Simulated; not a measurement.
**Relaxing BeSb3Te2**

The calculation used DFT PBE, scalar-relativistic, plane waves, PAW. Cutoff 420 eV, Γ-centred k mesh, Gaussian smearing, no spin polarisation in the final step.

BeSb3Te2 was placed on the sites of a reported ScCo3B2 cell (P6/mmm, No. 191), with Be in place of Sc, Te in place of B, Sb in place of Co, at a guessed volume.

```
Be Sb Te
1.0
     6.63741    0.00000    0.00000
    -3.31870    5.74816    0.00000
     0.00000    0.00000    4.04163
Be Sb Te
1 3 2
Cartesian
  0.0000 0.0000 0.0000
  3.3187 0.0000 2.0208
  1.6594 2.8741 2.0208
  -1.6594 2.8741 2.0208
  0.0000 3.8321 0.0000
  3.3187 1.9161 0.0000
```

Cell and atoms relax at zero pressure; the relaxation can't lower the symmetry of the start. After a coarse first stage the cell is made exact in the group found at 0.06 Å.

Formation energies are uncorrected and refer to the elements' standard structures at the same level.

Question: What does it relax into?

Answer: It keeps P6/mmm (No. 191). Conventional cell: a = 6.597 Å, c = 5.085 Å. Be is coordinated by 6 Te at 3.81 Å and 12 Sb at 4.16 Å; Sb is coordinated by 4 Te at 3.18 Å and 4 Sb at 3.30 Å; Te is coordinated by 6 Sb at 3.18 Å, 3 Be at 3.81 Å and 3 Te at 3.81 Å.

Space group P6/mmm (No. 191). a = 6.597 Å, b = 6.597 Å, c = 5.085 Å, α = 90.00°, β = 90.00°, γ = 120.00°
```json
{"atom": "Be", "site": "1a", "symmetry": "6/mmm", "x": "0.0000", "y": "0.0000", "z": "0.0000"}
{"atom": "Sb", "site": "3g", "symmetry": "mmm", "x": "0.5000", "y": "0.0000", "z": "0.5000"}
{"atom": "Te", "site": "2c", "symmetry": "-6m2", "x": "0.3333", "y": "0.6667", "z": "0.0000"}
```

Question: What are its volume, energy, density and gap?

Answer: The volume per atom is 31.94 Å³. The density is 5.45 g/cm³ and the energy over the elements is 0.77 eV/atom. The gap on the 6×6×8 mesh is 0 eV (a metal).

The final run used a 6×6×8 mesh on its 6-atom cell and 0.10 eV smearing. The k mesh leaves about 4 meV/atom of noise in metals. Spin–orbit coupling is left out. A structure relaxed within its symmetry needn't be a true minimum.

Cost: 3 runs of about 3.5 core-minutes in all, on Intel Xeon Platinum 8259CL (Skylake/Cascade Lake) (shared hosts).